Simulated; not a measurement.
Computed with an electronic-structure code (plane waves, PAW, 600 eV cutoff): LDA, scalar-relativistic, no spin polarisation, 6×6×4 k-mesh, Gaussian smearing of 0.05 eV. The datasets are the program's generated set soft_2.

A crystal of composition GeX2, relaxed at this level of theory, gives this pattern between 10° and 80°.

Cu Kα1 powder pattern (kinematic, no thermal factors).
```tsv
2θ (°)	relative intensity
13.07	1
24.18	9
26.31	15
27.58	100
36.03	30
39.92	2
42.55	28
47.22	21
49.54	1
50.72	16
51.46	19
54.15	4
56.95	8
59.76	3
60.14	3
65.42	8
67.32	1
68.92	16
71.19	11
73.62	8
74.64	6
76.43	1
77.87	5
```

Which lattice and cell does the pattern come from?

Trigonal, space group P-3m1 (No. 164), a = 4.246 Å, b = 4.246 Å, c = 6.770 Å, α = 90.00°, β = 90.00°, γ = 120.00°. The line positions fix the lattice at most, not the space group, and lines under 1 % of the strongest aren't listed; this is the group of the computed cell.

The calculation on GeX2, where X is one element, gave:

* Band gap: 1.00 eV
* Smallest direct gap: 1.00 eV
* Formation energy from the elements (0 K, uncorrected): -0.19 eV/atom

Sites: Ge on 1a, X on 2d.

Which element is X?
A. At
B. Bi
C. Fr

A. X is At, so the compound is GeAt2.

This is a trial structure made by placing the elements on a prototype's sites, so it needn't be the stable form.

Semilocal functionals underestimate band gaps, commonly by a third or more. For elements this heavy, spin–orbit coupling would shift levels and gaps; it isn't included here. The cutoff lies a little under the one recommended for one of the datasets.

Wall-clock times with 3 atoms in the input, where recorded: LDA fixed-volume relaxation (4 runs), 14 to 21 s each; LDA single point, 22 s. They ran on 4 threads of Arm Neoverse N1. Launch command: `dft run input.yaml --threads 4 --pin off --max-ram 4096MiB --backend cpu --events-out ev --progress --plain --runs-dir out`. This isn't a like-for-like benchmark. The hosts were shared, and the program was a development build.
